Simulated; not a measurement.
# A free layer of GdSi2

The task here is to estimate one member of a computed series from the others.

Program: an electronic-structure code. Level of theory: DFT PBE+U+D3(BJ), scalar-relativistic, plane waves, PAW. These are calculated values, not measurements.

1 further run of the same task is left out (set aside as unsound or not needed).

## The structure to begin with

Symmetry: P3m1, No. 156, trigonal system. Conventional cell: a = 3.778 Å, b = 3.778 Å, c = 30.000 Å, α = 90.00°, β = 90.00°, γ = 120.00°. Gd (site symmetry 3m) has 3 Si at 2.89 Å as nearest neighbours. Around Si (site symmetry 3m) lie 3 Si at 2.34 Å and 3 Gd at 2.89 Å. Si (site symmetry 3m) has 3 Si at 2.34 Å as nearest neighbours.

As a file:

```
CELL_PARAMETERS angstrom
3.77847 0.00000 0.00000
-1.88923 3.27225 0.00000
0.00000 0.00000 30.00000
ATOMIC_POSITIONS crystal
Gd 0.00000 0.00000 0.57377
Si 0.33333 0.66667 0.51062
Si 0.66667 0.33333 0.48228
```

The sheet was relaxed beforehand at this level: -10603.8794 eV a cell, gap on the mesh 0.09 eV (a mesh can miss band crossings, so it may be none).

Set-up of the first run:

File input.yaml:

```yaml
crystal:
  lattice:
    - [3.8540381418, 0.0, 0.0]
    - [-1.9270190709, 3.337694938, 0.0]
    - [0.0, 0.0, 30.0]
  atoms:
    - { symbol: Gd, position: [0.0, 0.0, 0.5737666876], spin: 8.0 }
    - { symbol: Si, position: [0.3333333333, 0.6666666667, 0.5106158328] }
    - { symbol: Si, position: [0.6666666667, 0.3333333333, 0.4822841462] }
  periodic: [true, true, false]
basis:
  ecutwfc: 420
kpoints:
  mp_grid: { grid: [12, 12, 1] }
  band_path:
    path:
      - [0, 0, 0]
      - [0.5, 0, 0]
      - [0.3333333333333, 0.3333333333333, 0]
      - [0, 0, 0]
    npoints: 8
hamiltonian:
  xc: pbe
  dispersion: d3bj
  hubbard: { sites: [{ species: Gd, l: f, u_eff: 6.0 }] }
scf:
  occupations: { method: gaussian, width: 0.01 }
  lower_state_search: "off"
output:
  forces: true
  stress: true
  eigenvalues: true
  populations: true
  write_density: true
  write_potential: true
  elf: true
  volumetric_format: npy
magnetization:
  spin_polarized: true
relax:
  adjacent_minimum: "off"
  f_tol: 0.01
  max_steps: 40
```

Started as:

```sh
> dft run input.yaml --threads 4 --pin off --max-ram 10240MiB --backend cpu --events-out ev --progress --plain --runs-dir out
```

Steps of the session up to this table: Biaxial strain: +2 %; Biaxial strain: -2 %; +4 % Biaxial strain; Biaxial strain: -4 %; +7 % Biaxial strain.

One of the session's tables, all rows but one given; the rest of the session is left out.

It belongs to the step «Response to biaxial strain». 

| strain (%) | energy (meV/cell) | thickness (Å) |
| --- | --- | --- |
| -4 | 131.6 | 2.872 |
| -2 | 32.1 | 2.805 |
| 0 | 0.0 | 2.744 |
| +2 | ? | ? |
| +4 | 114.7 | 2.641 |
| +7 | 321.6 | 2.583 |

Q: Estimate the row for strain (%) = +2 from the others.

Worked estimate for «energy (meV/cell)». A straight line through the neighbours (0, 0.0) and (4, 114.7) gives 0.0 + (114.7 − 0.0) × (2 − 0) / (4 − 0) = 57.4; a parabola fitted to 4 rows on both sides gives 32.5.

As computed: energy (meV/cell): 30.1; thickness (Å): 2.690. In «energy (meV/cell)» the line misses by +27.3 and the parabola by +2.4.

Caveats from the session: Other magnetic orders or occupations could lie lower; they were not searched in full. Warnings in the runs' records: xc potential rough in thin density, stress scf threshold loose, band edges overlap, dispersion switch in reach.

Wall times with 3 atoms in the input, where recorded: PBE+U+D3(BJ) relaxation (5 runs), 35 to 56 s each; PBE+U+D3(BJ) cell relaxation, 39 s; PBE+U+D3(BJ) single point, 40 s. They ran on 4 threads of Intel Xeon Platinum 8488C (Sapphire Rapids). The times give a sense of scale, and aren't a controlled comparison. The hosts were shared with other jobs. The program was a development build.
